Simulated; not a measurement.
K2ICl as one 4-atom ordering (R-3m) on the rocksalt lattice, relaxed with r2SCAN in a PAW code. Space group R-3m (No. 166), trigonal; a = 4.715 Å, c = 23.291 Å in the conventional setting, 37.37 Å³ an atom. Cl is surrounded by 6 K at 3.21 Å; I is surrounded by 6 K at 3.48 Å; K is surrounded by 3 Cl at 3.21 Å and 3 I at 3.48 Å.

The axes x, y and z are those of this cell:
```yaml
crystal:
  lattice:
    - [2.35742, 1.36106, 7.76360]
    - [-2.35742, 1.36106, 7.76360]
    - [0.00000, -2.72212, 7.76360]
  atoms:
    - { symbol: Cl, position: [0.00000, 0.00000, 0.00000] }
    - { symbol: I, position: [0.50000, 0.50000, 0.50000] }
    - { symbol: K, position: [0.25994, 0.25994, 0.25994] }
    - { symbol: K, position: [0.74006, 0.74006, 0.74006] }
```

Unstrained: The PBE gap is direct at Γ: 3.808 eV. With r2SCAN the gap is 4.384 eV and direct, at Γ. HSE06 gives a direct gap of 4.817 eV at Γ. Meshes: PBE 6×6×6, r2SCAN 6×6×6, HSE06 4×4×4. Strains are changes of length per length. After each strain the atoms were relaxed again with r2SCAN within the symmetry that the strain leaves, so tilts or polar shifts that break it weren't tested; points keep the names that they have in the unstrained zone. No spin polarisation and no zero-point or thermal motion; the cell was built from a prototype and may be hypothetical.

(1) Apply uniaxial +2.68 % along x, other directions held. How far does the gap move, against the unstrained cell?

Answers

(1) PBE: the gap goes from 3.808 to 3.760 eV (-0.048 eV); with r2SCAN the top three valence levels at Γ, grouped 2+1 from the top over 614 meV, become 1+1+1 over 578 meV. r2SCAN: the gap goes from 4.384 to 4.337 eV (-0.047 eV). HSE06: the gap goes from 4.817 to 4.766 eV (-0.051 eV). The r2SCAN energy rises by 1.8 meV an atom.

Spin-orbit coupling is left out, which matters wherever the heavy atoms make up the band edges.

The splittings at Γ are without spin-orbit coupling, which regroups them where it is of like size or larger.

Wall times with 4 atoms in the input: PBE band structure, 9.1 s on 2 threads; PBE single point, 9.7 s on 4 threads; r2SCAN single point (2 runs), 13 to 19 s each on 2 to 4 threads; PBE relaxation, 24 s on 2 threads; r2SCAN relaxation, 36 s on 2 threads; HSE06 single point (2 runs), 3.8 to 4 min each on 2 to 4 threads. The processor wasn't recorded. Launch command of the longest: `dft run input.yaml --threads 4 --pin off --max-ram 3686MiB --backend cpu --events-out ev --progress --plain --runs-dir out`. The times give a sense of scale, and aren't a controlled comparison. The program was a development build.
